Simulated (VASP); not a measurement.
# CaSe: G0W0 on PBE, by k mesh and long-wave term of the screening

CaSe, Fm-3m (no. 225), 2 atoms in the cell. PBE, GW; PAW potentials Se_GW, Ca_sv_GW (PBE set).

| k mesh | Long-wave term of the screening | Quasiparticle gap on the mesh (eV) | Gap of the starting point on the mesh (eV) | Quasiparticle gap at the zone centre (eV) | Starting gap at the zone centre (eV) | Correction of the gap between the band edges on the mesh (eV) |
|---|---|---|---|---|---|---|
| 3 × 3 × 3 | perturbation theory (k.p) | 3.94 | 2.31 | 4.57 | 3.33 | 1.63 |
| 3 × 3 × 3 | finite differences along k (LPEAD) | 4.12 | 2.31 | 4.75 | 3.33 | 1.81 |
| 4 × 4 × 4 | perturbation theory (k.p) | 3.63 | 2.02 | 4.62 | 3.34 | 1.62 |
| 4 × 4 × 4 | finite differences along k (LPEAD) | 3.69 | 2.02 | 4.69 | 3.34 | 1.68 |
| 6 × 6 × 6 | perturbation theory (k.p) | 3.65 | 2.02 | 4.63 | 3.35 | 1.63 |
| 6 × 6 × 6 | finite differences along k (LPEAD) | 3.66 | 2.02 | 4.64 | 3.35 | 1.63 |

Limits: rows 1, 2: the gaps are those between levels on the mesh, so a band edge that lies off it isn't seen; an odd mesh misses the points of the zone boundary, where band edges often lie; rows 3, 4, 5, 6: the gaps are those between levels on the mesh, so a band edge that lies off it isn't seen.

## Input of the first row

INCAR.step1:
```
SYSTEM = CaSe
PREC = Accurate ; ENCUT = 350
ISMEAR = 0 ; SIGMA = 0.05
LASPH = .TRUE. ; LREAL = .FALSE.
GGA = PE ; ALGO = Normal
EDIFF = 1E-8 ; NELM = 150
LWAVE = .TRUE. ; LCHARG = .FALSE.
KPAR = 4
```

INCAR.step2, as INCAR.step1 but for:
```
- ALGO = Normal
- NELM = 150
+ ALGO = Exact
+ NELM = 1
+ ISTART = 1
+ NBANDS = 144
+ LOPTICS = .TRUE.
```

INCAR.step3:
```
SYSTEM = CaSe
PREC = Accurate ; ENCUT = 350
ISMEAR = 0 ; SIGMA = 0.05
LASPH = .TRUE. ; LREAL = .FALSE.
GGA = PE ; ALGO = EVGW0
NBANDS = 144 ; NBANDSGW = 12
ENCUTGW = 130 ; NOMEGA = 50
PRECFOCK = Fast ; ISTART = 1
LWAVE = .FALSE. ; LCHARG = .FALSE.
NELMGW = 1 ; OMEGAMAX = 20
KPAR = 4
```

KPOINTS:
```
k-points
0
Gamma
  3 3 3
```

POSCAR:
```
CaSe
1.0
    0.0000000000      2.9560000000      2.9560000000
    2.9560000000      0.0000000000      2.9560000000
    2.9560000000      2.9560000000      0.0000000000
Se Ca
1 1
Direct
    0.5000000000      0.5000000000      0.5000000000
    0.0000000000      0.0000000000      0.0000000000
```

Commands (each step's output is kept before the next begins):
```
cat potpaw_PBE.64/Se_GW/POTCAR potpaw_PBE.64/Ca_sv_GW/POTCAR > POTCAR
cp INCAR.step1 INCAR
mpirun -np 4 vasp_std > vasp.out
cp INCAR.step2 INCAR
mpirun -np 4 vasp_std > vasp.out
cp INCAR.step3 INCAR
mpirun -np 4 vasp_std > vasp.out
```

Changes of the last row against the first:
```
(step 2)
+ LPEAD = True
(KPOINTS)
-  3 3 3
+  6 6 6
```

VASP 6.6.1 took 20 s on 4 cores (Intel Xeon Platinum 8259CL @ 2.50GHz (Skylake/Cascade Lake)), a shared host.
